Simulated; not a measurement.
All numbers below come from an electronic-structure code, DFT PBE, scalar-relativistic, plane waves, PAW. Settings: cutoff 420 eV, Γ-centred meshes spaced at most about 0.3 Å⁻¹, and about 0.25 Å⁻¹ or finer for metals (2π included), Gaussian smearing. Spin is collinear.

Each guess is relaxed in cell and atoms at zero pressure, on a coarse mesh first where it starts far from rest and then on a converged one. The steps can't lower the symmetry of the start, but it can rise. Energies are static (0 K, no zero-point motion).

Two unrelaxed guesses for LuPd₂O₂:

A.

```
CELL_PARAMETERS angstrom
3.80040 0.00000 0.00000
-1.90020 3.29125 0.00000
0.00000 0.00000 6.07857
ATOMIC_POSITIONS crystal
Lu 0.00000 0.00000 0.00000
Pd 0.66667 0.33333 0.76885
Pd 0.33333 0.66667 0.23115
O 0.66667 0.33333 0.37852
O 0.33333 0.66667 0.62148
```

B.

```
CELL_PARAMETERS angstrom
-1.94193 2.46613 3.77897
1.94193 -2.46613 3.77897
1.94193 2.46613 -3.77897
ATOMIC_POSITIONS crystal
Lu 0.00000 0.00000 0.00000
Pd 0.73281 0.50000 0.23281
Pd 0.26719 0.50000 0.76719
O 0.29815 0.79815 0.50000
O 0.70185 0.20185 0.50000
```

Task: Where do they end, and which end is lower?

Result: A ends lower, by 0.48 eV/atom. A: P-3m1 at 15.2 Å³/atom → P-3m1 at 14.6 Å³/atom; B: Immm at 14.5 Å³/atom → Immm at 14.5 Å³/atom. Counting O atoms around Lu and Pd (those within 1.25 times the shortest such distance or 1.15 times the sum of covalent radii; a plus sign parts nearer from farther groups; the shortest distance is added where it is long for a bond), the end of A has Lu 6, Pd 3 from 2.6 Å and the end of B has Lu 4, Pd 4+2 from 2.5 Å. End of A. Conventional cell: a = 3.311 Å, c = 7.687 Å. Lu is surrounded by 6 O at 2.22 Å, 6 Lu at 3.31 Å and 6 Pd at 3.51 Å; around Pd lie 3 Pd at 2.63 Å, 3 O at 2.64 Å, 6 Pd at 3.31 Å and 3 Lu at 3.51 Å; O is surrounded by 3 Lu at 2.22 Å and 3 Pd at 2.64 Å. End of B. Conventional cell: a = 3.186 Å, b = 5.681 Å, c = 7.994 Å. Lu is surrounded by 4 O at 2.17 Å, 8 Pd at 3.04–3.17 Å and 2 Lu at 3.19 Å; Pd is surrounded by 4 O at 2.53 Å, 1 Pd at 2.81 Å, 2 O at 2.98 Å, 4 Lu at 3.04–3.17 Å and 2 Pd at 3.19 Å; O has 2 Lu at 2.17 Å and 4 Pd at 2.53 Å.

Ends held by symmetry can be saddle points. Another magnetic order may lie lower.
